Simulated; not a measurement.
Method: DFT PBE, scalar-relativistic, plane waves, PAW. Settings: cutoff 420 eV, Γ-centred meshes spaced at most about 0.3 Å⁻¹, and about 0.25 Å⁻¹ or finer for metals (2π included), Gaussian smearing. Spin is collinear in cells that carry moments; the others ran without spin or lost their moments.

Each guess is relaxed in cell and atoms at zero pressure, on a coarse mesh first where it starts far from rest and then on a converged one. The steps can't lower the symmetry of the start, but it can rise. Energies are static (0 K, no zero-point motion).

Two unrelaxed guesses for VSeS₃:

A. (collinear spin from parallel moments)

```
CELL_PARAMETERS angstrom
4.50509 0.00000 0.00000
0.00000 4.50509 0.00000
0.00000 0.00000 4.50509
ATOMIC_POSITIONS crystal
V 0.00000 0.00000 0.00000
Se 0.50000 0.50000 0.50000
S 0.50000 0.00000 0.00000
S 0.00000 0.50000 0.00000
S 0.00000 0.00000 0.50000
```

B. (collinear spin from parallel moments)

```
CELL_PARAMETERS angstrom
4.70127 0.00000 0.00000
0.00000 4.70127 0.00000
0.00000 0.00000 4.70127
ATOMIC_POSITIONS crystal
V 0.50000 0.50000 0.50000
Se 0.00000 0.00000 0.00000
S 0.00000 0.50000 0.00000
S 0.00000 0.00000 0.50000
S 0.50000 0.00000 0.00000
```

Question: Where do they end, and which end is lower?

Answer: A ends lower, by 0.60 eV/atom. A: Pm-3m at 18.3 Å³/atom → Pm-3m (cubic perovskite type) at 18.9 Å³/atom; B: Pm-3m at 20.8 Å³/atom → Pm-3m (cubic perovskite type) at 21.2 Å³/atom. Counting S atoms around Se and V (those within 1.25 times the shortest such distance or 1.15 times the sum of covalent radii, 1.27 where that leaves under three; the shortest distance is added where it exceeds 1.18 times the sum of covalent radii), the end of A has V 6, Se 12 from 3.2 Å and the end of B has V 12 from 3.3 Å, Se 6. End of A. Conventional cell: a = 4.557 Å. V has 6 S at 2.28 Å; Se is surrounded by 12 S at 3.22 Å (long against covalent radii, as for large ions); around S lie 2 V at 2.28 Å, 4 Se at 3.22 Å and 8 S at 3.22 Å. End of B. Conventional cell: a = 4.734 Å. V has 12 S at 3.35 Å; Se has 6 S at 2.37 Å; S is surrounded by 2 Se at 2.37 Å, 4 V at 3.35 Å and 8 S at 3.35 Å.

Ends held by symmetry can be saddle points. Neither end is the lowest form computed: that has space group P4mm (No. 99) and lies 0.35 eV/atom below the better end. Even the lowest of the cells shown lies +0.15 eV/atom against the elements. In Pm-3m at 18.9 Å³/atom an odd number of electrons in the primitive cell allows no gap without spin; a larger cell or a magnetic state could open one. No Hubbard U is applied to the 3d shell of V. The magnetic state reached may not be the lowest. Some candidate types were left out of the draw beforehand, so a known form may be missing.
